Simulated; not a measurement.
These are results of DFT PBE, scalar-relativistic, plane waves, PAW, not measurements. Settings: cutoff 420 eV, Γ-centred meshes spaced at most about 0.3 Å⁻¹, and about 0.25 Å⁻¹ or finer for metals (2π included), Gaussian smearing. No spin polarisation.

All energies are static (0 K, no zero-point motion).

Compare these two cells of Ta2F, each relaxed at this level.

1.

```cif
data_structure
_symmetry_space_group_name_H-M 'P-3m1'
_symmetry_Int_Tables_number 164
_cell_length_a 2.8482
_cell_length_b 2.8482
_cell_length_c 6.5163
_cell_angle_alpha 90.000
_cell_angle_beta 90.000
_cell_angle_gamma 120.000
_cell_volume 45.78
loop_
_atom_site_label
_atom_site_type_symbol
_atom_site_symmetry_multiplicity
_atom_site_Wyckoff_symbol
_atom_site_fract_x
_atom_site_fract_y
_atom_site_fract_z
_atom_site_occupancy
Ta1 Ta 2 d 0.33333 0.66667 0.69449 1
F1 F 1 a 0.00000 0.00000 0.00000 1
```

2.

```cif
data_structure
_symmetry_space_group_name_H-M 'R-3m:H'
_symmetry_Int_Tables_number 166
_cell_length_a 3.1395
_cell_length_b 3.1395
_cell_length_c 17.2280
_cell_angle_alpha 90.000
_cell_angle_beta 90.000
_cell_angle_gamma 120.000
_cell_volume 147.06
loop_
_atom_site_label
_atom_site_type_symbol
_atom_site_symmetry_multiplicity
_atom_site_Wyckoff_symbol
_atom_site_fract_x
_atom_site_fract_y
_atom_site_fract_z
_atom_site_occupancy
Ta1 Ta 6 c 0.00000 0.00000 0.77699 1
F1 F 3 a 0.00000 0.00000 0.00000 1
```

Problem. Which form is favoured at zero pressure, and by what margin per atom?

Solution. Cell 1 is lower, by 42 meV/atom. Cell 1 has space group P-3m1 (No. 164), 15.3 Å³/atom and no gap on its mesh; cell 2 has the anti-cadmium chloride type, space group R-3m (No. 166), 16.3 Å³/atom and no gap. The denser one is the lower, and pressure would at first widen the difference. In cell 1, Ta has 3 F at 2.58 Å, 6 Ta at 2.85 Å and 3 Ta at 3.02 Å; F has 6 Ta at 2.58 Å and 6 F at 2.85 Å. In cell 2, around Ta lie 3 F at 2.63 Å, 3 Ta at 2.66 Å and 6 Ta at 3.14 Å; F has 6 Ta at 2.63 Å and 6 F at 3.14 Å. Both come from invented guesses. The lowest form computed isn't among them: it has space group C2/m (No. 12), 16.6 Å³/atom and lies 76 meV/atom below the best shown.

Spin–orbit coupling, which can matter for Ta, is left out. In P-3m1, R-3m an odd number of electrons in the primitive cell allows no gap without spin; a larger cell or a magnetic state could open one. A magnetic state wasn't ruled out in cells without spin, among them P-3m1, R-3m. Cells relaxed within their symmetry can be saddle points. Some structure types and database cells were kept out of the candidates from the start, so a known form may be missing.
